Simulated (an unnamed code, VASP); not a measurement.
# TiGe in two plane-wave programs, part 2 of 2

One calculation is typed for both programs; each brings its own data sets. How far apart do they land? The cell is generated by rule, not measured, and may not be a known phase. The cell is taken from a series of runs on this material, whose earlier steps may have relaxed, scaled, displaced or heated it; both programs get it as it stands.

VASP 6.6.1 and the unnamed code.

So far. Step 3 (unnamed code: single point, PBE, pair 1): The run ends at a pressure of -4.39 GPa, with forces up to 0.32 eV/Å. Step 5 (VASP: single point, PBE, pair 2): The run ends at a pressure of -1.54 GPa, with forces up to 0.17 eV/Å.

The structure was built from a prototype and need not be the compound's stable phase.

## Step 6: unnamed code: single point, PBE, pair 2

Level of this step: the unnamed code beside VASP: Kohn-Sham DFT, plane waves, PBE (unnamed code).

The same cell, functional, mesh and smearing now go to the unnamed code, which takes its cutoff from its data sets.

The cell is taken from a series of runs on this material, whose earlier steps may have relaxed, scaled, displaced or heated it; both programs get it as it stands.

input.yaml reads:

```yaml
crystal:
  lattice:
    - [0.0, 0.0, -5.8461100778]
    - [5.8461100778, 0.0, 0.0]
    - [2.9230550389, -5.8461100778, -2.9230550389]
  atoms:
    - { symbol: Ti, position: [0.5, 0.4641820508, 0.0] }
    - { symbol: Ti, position: [0.0, 0.0358179492, 0.0] }
    - { symbol: Ti, position: [0.2858179492, 0.75, 0.5] }
    - { symbol: Ti, position: [0.7141820508, 0.25, 0.5] }
    - { symbol: Ge, position: [0.6438159303, 0.6438159303, 0.2123681393] }
    - { symbol: Ge, position: [0.1061840697, 0.1061840697, 0.2876318607] }
    - { symbol: Ge, position: [0.3561840697, 0.8561840697, 0.7876318607] }
    - { symbol: Ge, position: [0.8938159303, 0.3938159303, 0.7123681393] }
kpoints:
  mp_grid: { grid: [6, 6, 6] }
hamiltonian:
  xc: pbe
scf:
  occupations: { method: gaussian, width: 0.01 }
output:
  forces: true
  stress: true
  eigenvalues: true
```

The run is started by

```sh
> dft run input.yaml --threads 4 --pin off --max-ram 7168MiB --backend cpu --events-out ev --progress --plain --runs-dir out
```

Numbers of over 12 decimals in the logs are rounded to 6 here.

What it wrote:

```text
[...]
Crystal: 8 atoms, lattice volume = 199.803 Å³
Basis set: ecut = 420 eV, 3907 PW (Γ), exchange–correlation on 80×80×96 points (8 copies of the dense FFT grid, shifted against one another)
Bands: 63, of which v1, the nominal top of the filled ones, is band 52 counted from 1 (51 counted from 0)
Symmetry: 8 space group operations
[...]
k-points: 30 of 216 (time reversal used)
[...]
k-point 0: bands = [... 48 lower, 6.6732, 6.8071, 6.8071, 6.8123, 7.1684, 7.2285, 7.5293, 8.1615, ... 6 higher]
  k-point 1: bands = [... 48 lower, 6.7253, 6.8279, 6.8279, 6.8661, 7.1620, 7.2284, 7.5237, 8.1004, ... 6 higher]
  k-point 2: bands = [... 48 lower, 6.8481, 6.9662, 7.1524, 7.2056, 7.2056, 7.2130, 7.5731, 7.9358, ... 6 higher]
  k-point 29: bands = [... 48 lower, 6.4483, 6.4483, 6.6285, 6.6285, 7.9957, 7.9957, 8.1591, 8.1591, ... 6 higher]
[key lines of the parts left out:]
SCF converged after 9 iterations
Free energy (F): -27175.314808 eV
Fermi energy:    7.176963 eV
P = ⅓ Tr σ = -1.5182 GPa (-15.182 kbar)
```

Run time: 16 s. Hardware: 4 threads of Arm Neoverse N1, shared host.

The run ends at a pressure of -1.52 GPa, with forces up to 0.17 eV/Å.

## Step 7: Differences

Both answers:

| quantity | unnamed code | VASP | difference |
| --- | --- | --- | --- |
| pressure (GPa) | -1.52 | -1.54 | +0.02 |

Forces (eV/Å; atoms numbered as in POSCAR):

```
atom       unnamed x, y, z          VASP x, y, z
 Ti1  -0.171, 0.000, 0.000  -0.171, 0.000, 0.000
 Ti2   0.171, 0.000, 0.000   0.171, 0.000, 0.000
 Ti3  0.000, 0.000, -0.171  0.000, 0.000, -0.171
 Ti4   0.000, 0.000, 0.171   0.000, 0.000, 0.171
 Ge5   0.000, 0.080, 0.000   0.000, 0.082, 0.000
 Ge6  0.000, -0.080, 0.000  0.000, -0.082, 0.000
 Ge7  0.000, -0.080, 0.000  0.000, -0.082, 0.000
 Ge8   0.000, 0.080, 0.000   0.000, 0.082, 0.000
```

The forces differ by 0.7 meV/Å r.m.s., which is 1.0 % of the r.m.s. force of 0.077 eV/Å (both taken over all components).

## Step 8: unnamed code: single point, PBE, pair 3

A single point takes one fixed geometry, so differences don't come from the geometry; what else differs is listed under the comparison.

The cell is taken from a series of runs on this material, whose earlier steps may have relaxed, scaled, displaced or heated it; both programs get it as it stands.

input.yaml, the sections that differ from step 6:

```yaml
crystal:
  lattice:
    - [0.0, 0.0, -5.8461100778]
    - [5.8461100778, 0.0, 0.0]
    - [2.9230550389, -5.8461100778, -2.9230550389]
  atoms:
    - { symbol: Ti, position: [0.5, 0.4479011647, 0.0] }
    - { symbol: Ti, position: [0.0, 0.0520988353, 0.0] }
    - { symbol: Ti, position: [0.3020988353, 0.75, 0.5] }
    - { symbol: Ti, position: [0.6979011647, 0.25, 0.5] }
    - { symbol: Ge, position: [0.652368626, 0.652368626, 0.1952627481] }
    - { symbol: Ge, position: [0.097631374, 0.097631374, 0.3047372519] }
    - { symbol: Ge, position: [0.347631374, 0.847631374, 0.8047372519] }
    - { symbol: Ge, position: [0.902368626, 0.402368626, 0.6952627481] }
# kpoints, hamiltonian, scf, output: as in step 6
```

What it wrote:

```text
[...]
Crystal: 8 atoms, lattice volume = 199.803 Å³
Basis set: ecut = 420 eV, 3907 PW (Γ), exchange–correlation on 80×80×96 points (8 copies of the dense FFT grid, shifted against one another)
Bands: 63, of which v1, the nominal top of the filled ones, is band 52 counted from 1 (51 counted from 0)
Symmetry: 8 space group operations
[...]
k-points: 30 of 216 (time reversal used)
[...]
k-point 0: bands = [... 48 lower, 6.5107, 6.6775, 6.6775, 6.7342, 7.1788, 7.1859, 7.6883, 8.1722, ... 7 higher]
  k-point 1: bands = [... 48 lower, 6.5794, 6.8091, 6.8546, 6.8546, 7.1628, 7.1923, 7.6522, 8.1170, ... 7 higher]
  k-point 2: bands = [... 48 lower, 6.7392, 6.9441, 7.1214, 7.1825, 7.4401, 7.4401, 7.6530, 7.9638, ... 7 higher]
  k-point 29: bands = [... 48 lower, 6.5492, 6.5492, 6.7551, 6.7551, 7.9541, 7.9541, 8.1227, 8.1227, ... 7 higher]
[key lines of the parts left out:]
SCF converged after 8 iterations
Free energy (F): -27175.449826 eV
Fermi energy:    7.263658 eV
P = ⅓ Tr σ = -3.0460 GPa (-30.460 kbar)
```

It took 16 s on 4 threads of Arm Neoverse N1, shared host.

The run ends at a pressure of -3.05 GPa, with forces up to 0.32 eV/Å.

## Step 9: VASP: single point, PBE, pair 3

The same cell, functional, mesh and smearing now go to VASP, with its own data sets.

INCAR reads:

```
SYSTEM = TiGe
PREC = Accurate
ENCUT = 500
EDIFF = 1E-06
NELM = 120
ISMEAR = 0
SIGMA = 0.01
LREAL = .FALSE.
ALGO = Normal
GGA = PE
NBANDS = 64
LASPH = .TRUE.
LORBIT = 11
LWAVE = .FALSE.
LCHARG = .FALSE.
ISIF = 2
GGA_COMPAT = .FALSE.
KPAR = 2
```

POSCAR reads:

```
TiGe
1.0
    0.0000000000      0.0000000000     -5.8461100778
    5.8461100778      0.0000000000      0.0000000000
    2.9230550389     -5.8461100778     -2.9230550389
Ti Ge
4 4
Direct
    0.5000000000      0.4479011647      0.0000000000
    0.0000000000      0.0520988353      0.0000000000
    0.3020988353      0.7500000000      0.5000000000
    0.6979011647      0.2500000000      0.5000000000
    0.6523686260      0.6523686260      0.1952627481
    0.0976313741      0.0976313741      0.3047372519
    0.3476313740      0.8476313740      0.8047372519
    0.9023686260      0.4023686260      0.6952627481
```

KPOINTS reads:

```
Automatic mesh
0
Gamma
6 6 6
0 0 0
```

PAW data sets: Ti_sv and Ge_d (PBE family, release 64).

The run is started by

```sh
> mpirun -np 2 vasp_std
```

What it wrote:

```text
[... set-up lines as in an earlier step ...]
 entering main loop
       N       E                     dE             d eps       ncg     rms          rms(c)
DAV:   1     0.139275724861E+04    0.13928E+04   -0.48315E+04  4640   0.333E+03
DAV:   2     0.228467268216E+03   -0.11643E+04   -0.11356E+04  3840   0.999E+02
DAV:   3    -0.146697860353E+02   -0.24314E+03   -0.23584E+03  4392   0.268E+02
DAV:   4    -0.536787690993E+02   -0.39009E+02   -0.38583E+02  5704   0.912E+01
[...]
DAV:  14    -0.462539698471E+02    0.14490E-05   -0.38487E-05  5512   0.324E-02    0.502E-03
DAV:  15    -0.462539721605E+02   -0.23134E-05   -0.86056E-06  3864   0.111E-02    0.673E-03
DAV:  16    -0.462539716677E+02    0.49281E-06   -0.64972E-06  3640   0.932E-03
   1 F= -.46253972E+02 E0= -.46253734E+02  d E =-.476051E-03
```

OUTCAR, selected parts (step 9):

```text
  Total       -4.1524662     -3.1816321     -4.1524662      0.0000000      0.0000000      0.0000000
  in kB      -33.2978144    -25.5128853    -33.2978144      0.0000000      0.0000000      0.0000000
  external PRESSURE =     -30.7028380 kB  Pullay stress =       0.0000000 kB

 POSITION                                       TOTAL-FORCE (eV/Angst)
 -----------------------------------------------------------------------------------
      2.61848      0.00000     -2.92306        -0.322418      0.000000     -0.000000
      0.30458      0.00000      0.00000         0.322418      0.000000     -0.000000
      5.84611     -2.92306     -3.22763        -0.000000      0.000000     -0.322418
      2.92306     -2.92306     -5.54153        -0.000000      0.000000      0.322418
      4.38458     -1.14153     -4.38458        -0.000000      0.128820     -0.000000
      1.46153     -1.78153     -1.46153        -0.000000     -0.128820     -0.000000
      7.30764     -4.70458     -4.38458        -0.000000     -0.128820     -0.000000
      4.38458     -4.06458     -7.30764        -0.000000      0.128820     -0.000000
 -----------------------------------------------------------------------------------
    total drift:                                0.000010      0.000006     -0.000010

  FREE ENERGIE OF THE ION-ELECTRON SYSTEM (eV)
  ---------------------------------------------------
  free  energy   TOTEN  =       -46.2539716677 eV

  energy  without entropy=      -46.2534956166  energy(sigma->0) =      -46.25373364

[... 2 parts as in an earlier step ...]

[... 1 further part left out ...]
[key lines of the parts left out:]
E-fermi :   3.8987
```

The run ends at a pressure of -3.07 GPa, with forces up to 0.32 eV/Å.

## Step 10: Comparison

Compared:

```csv
quantity,unnamed code,VASP,difference
pressure (GPa),-3.05,-3.07,+0.02
```

Forces (eV/Å; atoms numbered as in POSCAR):

| atom | unnamed code x, y, z | VASP x, y, z |
| --- | --- | --- |
| Ti1 | -0.322, 0.000, 0.000 | -0.322, 0.000, 0.000 |
| Ti2 | 0.322, 0.000, 0.000 | 0.322, 0.000, 0.000 |
| Ti3 | 0.000, 0.000, -0.322 | 0.000, 0.000, -0.322 |
| Ti4 | 0.000, 0.000, 0.322 | 0.000, 0.000, 0.322 |
| Ge5 | 0.000, 0.127, 0.000 | 0.000, 0.129, 0.000 |
| Ge6 | 0.000, -0.127, 0.000 | 0.000, -0.129, 0.000 |
| Ge7 | 0.000, -0.127, 0.000 | 0.000, -0.129, 0.000 |
| Ge8 | 0.000, 0.127, 0.000 | 0.000, 0.129, 0.000 |

The forces differ by 0.8 meV/Å r.m.s., which is 0.6 % of the r.m.s. force of 0.142 eV/Å (both taken over all components).

## Step 11: Results

```yaml
r_m_s_force_difference_single_point_pbe_pair_1: 0.96 meV/Å
r_m_s_force_difference_single_point_pbe_pair_2: 0.74 meV/Å
r_m_s_force_difference_single_point_pbe_pair_3: 0.83 meV/Å
```

What this shows: The r.m.s. force difference is 0.96 meV/Å (single point, PBE, pair 1), within the 12 meV/Å picked in this series as the mark of a large difference. 5 further pairs of this series are not shown here. How closely two codes agree says nothing of how well the functional describes the real material.

[Lines on the potential files, build, host, timing and source positions are cut from VASP's logs without a mark.]

[Logs are printed without paths, hosts, clocks, repeated set-up lines and the standing remarks that a program may print on its own settings, such as how far it seeks lower states.]

[Hosts, paths, dates, database ids (printed as entryN), source tags and the programs' standing remarks are cut or masked in the printed files.]

[VASP runs that did not converge can be left out without a line of their own.]
